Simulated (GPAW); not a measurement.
## TiTe in GPAW: convergence with k mesh

Input of the first run (k mesh 2 × 2 × 2); the others differ in this setting and in those tied to it:

run.py

```python
from ase import Atoms
from ase.dft.bandgap import bandgap
from ase.io import write
from ase.units import GPa
from gpaw import GPAW, PW

atoms = Atoms(['Ti', 'Te'],
              cell=[[0.0, 3.05006681, 3.05006681],
                    [3.05006681, 0.0, 3.05006681],
                    [3.05006681, 3.05006681, 0.0]],
              scaled_positions=[[0.5, 0.5, 0.5],
                                [0.0, 0.0, 0.0]],
              pbc=True)

calc = GPAW(mode=PW(600),
            xc='PBE',
            kpts={'size': (2, 2, 2), 'gamma': True},
            occupations={'name': 'fermi-dirac', 'width': 0.05},
            setups={'Te': '16'},
            nbands=-10,
            convergence={'density': 1e-05, 'energy': 1e-05},
            maxiter=100,
            txt='gpaw.txt')
atoms.calc = calc
energy = atoms.get_potential_energy()
forces = atoms.get_forces()
stress = atoms.get_stress()
calc.write('gs.gpw')
write('result.traj', atoms)
print(f'Energy: {energy:.6f} eV')
print('Forces (eV/A):')
print(forces.round(4))
print('Stress (GPa):', (stress / GPa).round(3))
print('Fermi level:', round(calc.get_fermi_level(), 4), 'eV')
print(f'Gap: {bandgap(calc)[0]:.4f} eV, direct: {bandgap(calc, direct=True)[0]:.4f} eV')
```

Potentials or basis: GPAW PAW data sets (gpaw-data 1.2.1), other valence, pw.

Run with:

```sh
$ OMP_NUM_THREADS=1 python run.py
```

The cell comes from a database or a generator and needn't be the stable form of this composition.

Hardware: 1 thread of Arm Neoverse V1, with other jobs on the host.

```csv
k mesh,"energy less the tightest run, at zero smearing (meV/atom)",pressure (GPa),SCF cycles,CPU time (s),peak memory (GiB)
2 × 2 × 2,162.67,-11.59,10,5.1,0.15
3 × 3 × 3,23.00,-12.00,10,5.8,0.15
4 × 4 × 4,-23.68,-12.50,9,8.4,0.16
5 × 5 × 5,-12.06,-12.39,9,9.9,0.16
6 × 6 × 6,3.02,-12.24,9,14,0.16
7 × 7 × 7,-0.66,-12.29,9,17,0.17
8 × 8 × 8,-0.81,-12.25,9,24,0.18
10 × 10 × 10,0.00,-12.23,9,36,0.2
```

Against the tightest run, the energy stays within 1 meV/atom from 7 × 7 × 7 on; the pressure stays within 0.1 GPa from 6 × 6 × 6 on. Meshes of other sizes hit other points, so gaps and Fermi surfaces needn't settle smoothly. The tightest run that finished is the yardstick and may itself not be fully converged.

Spin-orbit coupling is left out, which matters for the levels of Te.
